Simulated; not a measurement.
The elements of this relaxed trial crystal are hidden behind letters.

```
lattice vectors (Å)
  -1.7166    1.7166    9.2343
   1.7166   -1.7166    9.2343
   1.7166    1.7166   -9.2343
fractional positions
X 0.0000 0.0000 0.0000
X 0.3758 0.3758 0.0000
X 0.6242 0.6242 0.0000
Z 0.2270 0.2270 0.0000
Z 0.7730 0.7730 0.0000
Q 0.1283 0.1283 0.0000
Q 0.8717 0.8717 0.0000
Q 0.5000 0.5000 0.0000
```

These are results of DFT PBE, scalar-relativistic, plane waves, PAW, not measurements. Cutoff 420 eV, Γ-centred 12×12×12 mesh (8-atom cell), Gaussian smearing of 0.10 eV, no spin polarisation.

```
Space group                                 : I4/mmm (No. 139)
Conventional cell                           : a = 3.433 Å, c = 18.469 Å
Volume per atom                             : 13.60 Å³
Density                                     : 9.51 g/cm³
Formation energy                            : −1.13 eV/atom
Gap on the 12×12×12 mesh of the 8-atom cell : 0 eV (a metal)
```

Energies are uncorrected and count from the elements' standard states at the same level.

Question: X is a lanthanide, Z is a p-block element of period 3 and Q is a p-block element of period 2. Which elements are they?

Answer: X = Lu, Z = Si, Q = N, so the formula is Lu3Si2N3. Density times volume gives a mean mass of 9.51 × 13.60/1.6605 = 77.9 u per atom, and this set has 77.9 u. Lu on a site of symmetry 4/mmm has 6 N at 2.37–2.43 Å; Si is surrounded by 1 N at 1.82 Å, 4 Si at 2.57 Å, 1 Lu at 2.75 Å and 4 Lu at 3.08 Å; N on a site of symmetry 4mm is surrounded by 1 Si at 1.82 Å and 5 Lu at 2.37–2.43 Å; 2 more sites not described. Other sets within the hints have nearly the same mass, so mass alone doesn't settle it; this one was computed.

A later test with randomly moved atoms came back to the same energy, though modes that don't fit the test's cell weren't probed.

Timing: of two of the runs behind this (PBE cell relaxation; inputs of 8 atoms), the shorter took 88 s of wall time and the longer 3.1 min, on one thread of Intel Xeon 6975P-C (Granite Rapids). Launch command: `dft run input.yaml --threads 1 --pin off --max-ram 2560MiB --backend cpu --events-out ev --progress --plain --runs-dir out`. The hosts were shared, so the times are rough. The program was a development build.
